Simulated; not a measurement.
This run on TiSe needs a look.

input.yaml

```yaml
crystal:
  lattice:
    - [3.20359, 0.0, 0.0]
    - [0.0, 3.20359, 0.0]
    - [0.0, 0.0, 3.20359]
  atoms:
    - { symbol: Ti, position: [0.0, 0.0, 0.0] }
    - { symbol: Se, position: [0.5, 0.5, 0.5] }
hamiltonian:
  xc: pbe
  pseudopotentials: { kind: paw }
kpoints:
  mp_grid: { grid: [8, 8, 8] }
scf:
  occupations: { method: fermi_dirac, width: 0.3 }
  n_extra_bands: 0
  max_iter: 75
output:
  forces: true
  stress: true
  eigenvalues: true
relax:
  f_tol: 0.01
  max_steps: 40
  cell: { stress_tol: 0.05 }
```

Potentials or basis: built-in PAW.

Command:

```sh
$ dft run input.yaml --threads 2 --pin off --max-ram 5632MiB --backend cpu --events-out ev --progress --plain --runs-dir out
```

Output:

```text
Error: inconsistent input (scf.n_extra_bands, scf.occupations.method): n_bands = 14 leaves no empty band above the 14 bands per channel that the deck's 28 electrons occupy, and the occupations search for the Fermi level (a smearing at a finite width, or tetrahedra): a level found among occupied bands alone can fill a metal as an insulator; raise scf.n_extra_bands until at least 15 bands are solved (omitted, it auto-derives to 19) (see scf.n_extra_bands in the input reference)
```

What happened, and what is wrong with the input?

The input was rejected before any iteration. The input holds a flaw that was put in on purpose: too few bands (scf.n_extra_bands = 0; scf.occupations = method fermi_dirac, width 0.3).

A sound run on the same cell differs in these lines of the main input:
```diff
@@ -15,3 +15 @@
-  occupations: { method: fermi_dirac, width: 0.3 }
-  n_extra_bands: 0
-  max_iter: 75
+  occupations: { method: fermi_dirac, width: 0.05 }
```
